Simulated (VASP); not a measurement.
# Pd: training a machine-learned force field on the fly

Pd, Fm-3m (no. 225), 27 atoms in the cell. PBE, on-the-fly training of a machine-learned force field; PAW potentials Pd (PBE set).

Ensemble: NpT.

## Input

INCAR.step1:
```
  ALGO = Fast
  EDIFF = 1E-5
  ENCUT = 330
  GGA = PE
  IBRION = 0
  ISIF = 3
  ISMEAR = -1
  ISYM = 0
  KPAR = 4
  LANGEVIN_GAMMA = 10
  LANGEVIN_GAMMA_L = 10
  LASPH = True
  LCHARG = False
  LREAL = Auto
  LWAVE = False
  MDALGO = 3
  ML_LMLFF = True
  ML_MODE = train
  NCORE = 2
  NELM = 60
  NSW = 3000
  PMASS = 100
  POTIM = 4.0
  PREC = Normal
  RANDOM_SEED = 420324 0 0
  SIGMA = 0.142
  TEBEG = 493
  TEEND = 2138
```

INCAR.step2, as INCAR.step1 but for:
```
- NSW = 3000
- TEBEG = 493
- TEEND = 2138
+ NSW = 1500
+ TEBEG = 3328
+ TEEND = 3328
```

INCAR.step3, as INCAR.step2 but for:
```
- NSW = 1500
- TEEND = 3328
+ NSW = 3000
+ TEEND = 1736
```

INCAR.step4:
```
  ALGO = Fast
  EDIFF = 1E-5
  ENCUT = 330
  GGA = PE
  ISMEAR = -1
  ISYM = 0
  KPAR = 4
  LASPH = True
  LCHARG = False
  LREAL = Auto
  LWAVE = False
  ML_LMLFF = True
  ML_MODE = refit
  NCORE = 2
  NELM = 60
  PREC = Normal
  SIGMA = 0.142
```

KPOINTS:
```
k-points
0
Monkhorst-Pack
  2 2 2
```

ICONST:
```
LA 1 2 0
LA 1 3 0
LA 2 3 0
LR 1 0
LR 2 0
LR 3 0
S 1 0 0 0 0 0 0
S 0 1 0 0 0 0 0
S 0 0 1 0 0 0 0
S 0 0 0 1 -1 0 0
S 0 0 0 1 0 -1 0
```

POSCAR.step1:
```
Pd
1.0
    0.0000000000      5.8395000000      5.8395000000
    5.8395000000      0.0000000000      5.8395000000
    5.8395000000      5.8395000000      0.0000000000
Pd
27
Direct
    0.0000000000      0.0000000000      0.0000000000
    0.0000000000      0.0000000000      0.3333333333
    0.0000000000      0.0000000000      0.6666666667
    0.0000000000      0.3333333333      0.0000000000
    0.0000000000      0.3333333333      0.3333333333
    0.0000000000      0.3333333333      0.6666666667
    0.0000000000      0.6666666667      0.0000000000
    0.0000000000      0.6666666667      0.3333333333
    0.0000000000      0.6666666667      0.6666666667
    0.3333333333      0.0000000000      0.0000000000
    0.3333333333      0.0000000000      0.3333333333
    0.3333333333      0.0000000000      0.6666666667
    0.3333333333      0.3333333333      0.0000000000
    0.3333333333      0.3333333333      0.3333333333
    0.3333333333      0.3333333333      0.6666666667
    0.3333333333      0.6666666667      0.0000000000
    0.3333333333      0.6666666667      0.3333333333
    0.3333333333      0.6666666667      0.6666666667
    0.6666666667      0.0000000000      0.0000000000
    0.6666666667      0.0000000000      0.3333333333
    0.6666666667      0.0000000000      0.6666666667
    0.6666666667      0.3333333333      0.0000000000
    0.6666666667      0.3333333333      0.3333333333
    0.6666666667      0.3333333333      0.6666666667
    0.6666666667      0.6666666667      0.0000000000
    0.6666666667      0.6666666667      0.3333333333
    0.6666666667      0.6666666667      0.6666666667
```

Commands (each step's output is kept before the next begins):
```
cat potpaw_PBE.64/Pd/POTCAR > POTCAR
cp INCAR.step1 INCAR
cp POSCAR.step1 POSCAR
mpirun -np 8 vasp_std > vasp.out
cp ML_ABN ../ML_AB1
cp ML_ABN ML_AB
cp INCAR.step2 INCAR
mpirun -np 8 vasp_std > vasp.out
cp ML_ABN ../ML_AB1
cp CONTCAR POSCAR
cp ML_ABN ML_AB
cp INCAR.step3 INCAR
mpirun -np 8 vasp_std > vasp.out
cp ML_ABN ../ML_AB1
cp ML_FFN ../ML_FFB
cp ML_ABN ML_AB
cp INCAR.step4 INCAR
mpirun -np 8 vasp_std > vasp.out
cp ML_FFN ../ML_FF
```

## Result

- Force error on the training data (eV/Å): 0.0358
- Energy error on the training data (eV/atom): 0.00708
- Steps with first-principles forces: 152
- Steps in all: 1302

Stages of the training:

| From (K) | To (K) | Steps | With first-principles forces | Force error (eV/Å) |
|---|---|---|---|---|
| 493 | 2138 | 664 | 54 | 0.0134 |
| 3328 | 3328 | 327 | 56 | 0.0308 |
| 3328 | 1736 | 311 | 42 | 0.0382 |

ICONST holds the cell's shape from the second stage on; the first runs without it.

Its time limit ended the stage from 493 to 2138 K at step 664 of 3000, near 857 K.

Its time limit ended the stage from 3328 to 3328 K at step 327 of 1500, near 3328 K.

Its time limit ended the stage from 3328 to 1736 K at step 311 of 3000, near 3163 K.

The force field was trained in 1302 steps, 152 of them with a first-principles calculation.

VASP 6.6.1 took 13559 s on 8 cores (AMD EPYC 9R14 (Zen 4)), a shared host.
